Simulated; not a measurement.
## Relaxing Ga2I3

All numbers below come from DFT PBE, scalar-relativistic, plane waves, PAW. Cutoff 420 eV, Γ-centred k mesh, Gaussian smearing, no spin polarisation in the final step.

The start is a random cell of Ga2I3 with space group P6mm (No. 183), drawn with lower limits on the distances.

```
CELL_PARAMETERS angstrom
6.42894 0.00000 0.00000
-3.21447 5.56762 0.00000
0.00000 0.00000 5.52655
ATOMIC_POSITIONS crystal
Ga 0.66667 0.33333 0.33333
Ga 0.33333 0.66667 0.33333
I 0.50000 0.00000 0.00000
I 0.00000 0.50000 0.00000
I 0.50000 0.50000 0.00000
```

Cell and atoms relax at zero pressure; the relaxation can't lower the symmetry of the start. After a coarse first stage the cell is made exact in the group found at 0.06 Å.

The zero of energy is the elements' standard structures at the same level; no fitted shifts are applied.

(1) Describe the relaxed structure.

(2) What are its volume, energy, density and gap?

## Answers

(1) It ends in P6/mmm (No. 191). Conventional cell: a = 8.304 Å, c = 3.964 Å. Ga has 6 I at 3.11 Å; around I lie 4 Ga at 3.11 Å.

```
Ga I
1.0
     8.30434    0.00000    0.00000
    -4.15217    7.19177    0.00000
     0.00000    0.00000    3.96438
Ga I
2 3
Direct
  0.66667 0.33333 0.00000
  0.33333 0.66667 0.00000
  0.50000 0.00000 0.50000
  0.00000 0.50000 0.50000
  0.50000 0.50000 0.50000
```

(2) The volume per atom is 47.35 Å³. The density is 3.65 g/cm³, the energy over the elements is -0.28 eV/atom and the gap on the 6×6×10 mesh is 0 eV (a metal).

The final run used a 6×6×10 mesh on its 5-atom cell and 0.10 eV smearing. The k mesh leaves about 4 meV/atom of noise in metals. Spin–orbit coupling is left out. Symmetry constrained the relaxation, so the result can be a saddle point. The steps took roughly 4 core-minutes in all.